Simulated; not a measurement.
Computed with an electronic-structure code, DFT PBE, scalar-relativistic, plane waves, PAW. Settings: cutoff 420 eV, Γ-centred meshes spaced at most about 0.3 Å⁻¹, and about 0.25 Å⁻¹ or finer for metals (2π included), Gaussian smearing. No spin polarisation.

Each guess is relaxed in cell and atoms at zero pressure, on a coarse mesh first where it starts far from rest and then on a converged one. The steps can't lower the symmetry of the start, but it can rise. Energies are static (0 K, no zero-point motion).

Two unrelaxed guesses for Ge2Sb2O:

A.

```xyz
5
Lattice="3.9731 0.0000 0.0000 0.0000 3.9731 0.0000 0.0000 0.0000 7.2641" Properties=species:S:1:pos:R:3 pbc="T T T"
Ge    1.9866    1.9866    3.6320
Ge    1.9866    1.9866    0.0000
Sb    1.9866    1.9866    5.5387
Sb    1.9866    1.9866    1.7254
O     0.0000    0.0000    0.0000
```

B.

```xyz
5
Lattice="4.9106 0.0000 0.0000 -2.4553 4.2527 0.0000 0.0000 0.0000 5.3576" Properties=species:S:1:pos:R:3 pbc="T T T"
Ge    0.0000    2.8351    0.0000
Ge    2.4553    1.4175    0.0000
Sb    0.0000    2.8351    2.6788
Sb    2.4553    1.4175    2.6788
O     0.0000    0.0000    0.0000
```

Question: Do they relax into the same structure? If not, which is lower?

Answer: No. A ends lower, by 0.51 eV/atom. A: P4/mmm at 22.9 Å³/atom → P4/mmm at 21.3 Å³/atom; B: P6/mmm at 22.4 Å³/atom → P6/mmm at 23.3 Å³/atom. Counting Ge or Sb atoms around O (for each partner element, those within 1.25 times its shortest distance or 1.15 times the sum of covalent radii, where it is the nearest in units of that sum or under 1.3; the shortest distance is added where it is long for a bond), the end of A has O 4 and the end of B has O 6 from 2.8 Å. The end of A and the end of B both hold Sb–Sb nets. End of A. Conventional cell: a = 3.030 Å, c = 11.621 Å. Ge on its first site is surrounded by 2 Sb at 2.93 Å and 4 Ge at 3.03 Å; Sb has 2 Ge at 2.88–2.93 Å and 4 Sb at 3.03 Å; O is surrounded by 4 Ge at 2.14 Å; 1 more site not described. End of B. Conventional cell: a = 4.825 Å, c = 5.768 Å. Ge is surrounded by 3 O at 2.79 Å, 3 Ge at 2.79 Å and 2 Sb at 2.88 Å; around Sb lie 3 Sb at 2.79 Å and 2 Ge at 2.88 Å; O has 6 Ge at 2.79 Å (long contacts).

Ends held by symmetry can be saddle points. Spin–orbit coupling, which can matter for Sb, is left out.
